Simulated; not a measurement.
## Which arrangement of a defect in zincblende CdTe is lowest?

Calculated with an electronic-structure code (density functional theory, PAW, plane waves); no spin–orbit coupling unless a column names it. Supercell Cd33Te32, charge +2, a = 12.979 Å, b = 12.979 Å, c = 12.979 Å, α = 90.00°, β = 90.00°, γ = 90.00°, the single k point (¼, ¼, ¼) without its symmetry partners. All starts hold the same atoms, so total energies compare directly. Each was relaxed with PBEsol in a fixed cell; other functionals are single points on PBEsol atoms.

Starts (places in fractions of the cell):
- start 1: an added Cd started as a split pair with a Cd atom at (0.500, 0.500, 0.500)
- start 2: Cd started in the widest void at (0.375, 0.375, 0.375)

Question: Which start is likely to end lowest, and by about how much?

Answer: All starts ended in one structure, by their energies and neighbours.

| start | PBEsol energy above the lowest (eV) | HSE06 energy above the lowest (eV) | moment (μB; PBEsol, HSE06) | nearest atoms at the end (Å) |
| --- | --- | --- | --- | --- |
| start 1 | 0.00 | 0.00 | 0 (no spin) | Te 2.71, Te 2.87, Te 2.87, Te 2.88 |
| start 2 | 0.00 | 0.00 | 0 (no spin) | Cd 3.03, Cd 3.03, Cd 3.04, Cd 3.04 |

In start 1 an atom moved over 1.2 Å, so the end is another structure than the start's name says.

Nearest atoms count from the first placed atom, else from the first vacant site. Each end is a point of small forces, not tested as a minimum, and a lower structure may exist that no start reached.

Run times: 4 timed runs behind this (inputs of 65 atoms) took 6 to 80 s of wall time each, on one NVIDIA GB200 or H100 GPU, with 8 to 11 threads of AMD EPYC 7R13 or Arm Neoverse V2. For example: PBEsol relaxation, 26 s on one NVIDIA H100 GPU, with 11 threads; HSE06 single point (2 runs), 76 to 80 s each on one NVIDIA GB200 or H100 GPU, with 8 to 11 threads. This isn't a like-for-like benchmark. The hosts were shared, so the times are rough. The program was a development build.
